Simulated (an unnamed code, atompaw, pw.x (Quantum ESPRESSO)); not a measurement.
What a changed setting does to a pw.x run (bcc Zr)

Potential: PAW, atompaw 4.2.0.5, PBEsol; core [Ar] 3d10, reference 4s2 4p6 4d2 5s2 5p0; waves: 4s (bound): rc 1.60 bohr; 5s (bound): rc 2.35 bohr; 4p (bound): rc 1.80 bohr; 5p (bound, empty): rc 2.35 bohr; 4d (bound): rc 1.80 bohr; 4d channel at 0.25 Ry: rc 1.80 bohr; local part: bessel scheme, radius 2.22 bohr; core correction: smooth core density matched at 1.40 bohr; augmentation: sinc compensation charge, radius 1.95 bohr; PAW radius 2.35 bohr; waves and projectors: custom rrkj vanderbiltortho.

The reference run (k-mesh 13³, cutoffs 55/550 Ry, Fermi–Dirac 0.01 Ry, mixing_beta 0.4, conv_thr 1e-9, no spin) gives -0.01 GPa at 22.176 Å³/atom, where all-electron LAPW gives -0.86 GPa. This run, with its own iteration cap, changes k-mesh points per axis to 1, a wrong or extreme entry chosen on purpose.

```
&control
  calculation='scf', prefix='x', pseudo_dir='./', outdir='./tmp', tstress=.true., disk_io='none'
/
&system
  ibrav=0, nat=1, ntyp=1, ecutwfc=55, ecutrho=550, nbnd=14,
  occupations='smearing', smearing='fd', degauss=0.01
/
&electrons
  conv_thr=1e-09, mixing_beta=0.4, electron_maxstep=70
/
ATOMIC_SPECIES
Zr 1.0 Zr.UPF
CELL_PARAMETERS angstrom
  -1.76986880 1.76986880 1.76986880
  1.76986880 -1.76986880 1.76986880
  1.76986880 1.76986880 -1.76986880
ATOMIC_POSITIONS crystal
Zr 0.0000 0.0000 0.0000
K_POINTS automatic
1 1 1 0 0 0
```

```bash
pw.x < Zr.scf.in > Zr.scf.out
```

Q: How does the run end?

A: It converges in 16 iterations; the free energy moves by -385.5 meV/atom and the pressure by +76.34 GPa. The result is not a property of the crystal.

```
Message from routine setup:
     using ibrav=0 with symmetry is DISCOURAGED, use correct ibrav instead
     lattice parameter (alat)  =       5.7930  a.u.
     unit-cell volume          =     149.6511 (a.u.)^3
     number of electrons       =        12.00
     number of Kohn-Sham states=           14
     kinetic-energy cutoff     =      55.0000  Ry
     charge density cutoff     =     550.0000  Ry
     scf convergence threshold =      1.0E-09
     Exchange-correlation= SLA PW PSX PSC
     number of k points=     1  Fermi-Dirac smearing, width (Ry)=  0.0100
     iteration #  1     ecut=    55.00 Ry     beta= 0.40
     total energy              =    -303.12169312 Ry
     estimated scf accuracy    <       0.03842642 Ry
     iteration #  2     ecut=    55.00 Ry     beta= 0.40
     total energy              =    -303.12386145 Ry
     estimated scf accuracy    <       0.01313597 Ry
     iteration #  3     ecut=    55.00 Ry     beta= 0.40
     total energy              =    -303.12449934 Ry
     estimated scf accuracy    <       0.00008764 Ry
     iteration #  4     ecut=    55.00 Ry     beta= 0.40
     total energy              =    -303.12471127 Ry
     estimated scf accuracy    <       0.00010806 Ry
     iteration #  5     ecut=    55.00 Ry     beta= 0.40
     total energy              =    -303.12468095 Ry
     estimated scf accuracy    <       0.00023971 Ry
     iteration #  6     ecut=    55.00 Ry     beta= 0.40
     total energy              =    -303.12469034 Ry
     estimated scf accuracy    <       0.00001561 Ry
     [... 4 iterations left out ...]
     iteration # 11     ecut=    55.00 Ry     beta= 0.40
     total energy              =    -303.12469285 Ry
     estimated scf accuracy    <       0.00000030 Ry
     iteration # 12     ecut=    55.00 Ry     beta= 0.40
     total energy              =    -303.12469275 Ry
     estimated scf accuracy    <       0.00000024 Ry
     iteration # 13     ecut=    55.00 Ry     beta= 0.40
     total energy              =    -303.12469271 Ry
     estimated scf accuracy    <       0.00000008 Ry
     iteration # 14     ecut=    55.00 Ry     beta= 0.40
     total energy              =    -303.12469274 Ry
     estimated scf accuracy    <          6.3E-09 Ry
     iteration # 15     ecut=    55.00 Ry     beta= 0.40
     total energy              =    -303.12469274 Ry
     estimated scf accuracy    <          5.1E-09 Ry
     iteration # 16     ecut=    55.00 Ry     beta= 0.40
     the Fermi energy is    15.4222 ev
!    total energy              =    -303.12469274 Ry
     estimated scf accuracy    <          1.3E-10 Ry
     smearing contrib. (-TS)   =      -0.03819085 Ry
     The total energy is F=E-TS. E is the sum of the following terms:
     one-electron contribution =     -13.93865336 Ry
     hartree contribution      =      17.57421040 Ry
     xc contribution           =     -13.01447410 Ry
     ewald contribution        =     -78.34341013 Ry
     one-center paw contrib.   =    -215.36417471 Ry
     convergence has been achieved in  16 iterations
          total   stress  (Ry/bohr**3)                   (kbar)     P=      763.32
     Message from routine punch:
     Nothing written, as per user request (disk_io='none')
```

The run took about 9.9 s on one core of a shared host (Intel(R) Xeon(R) Platinum 8488C, 96 threads, 744 GiB, load 42).

Quantum ESPRESSO was version 7.5.
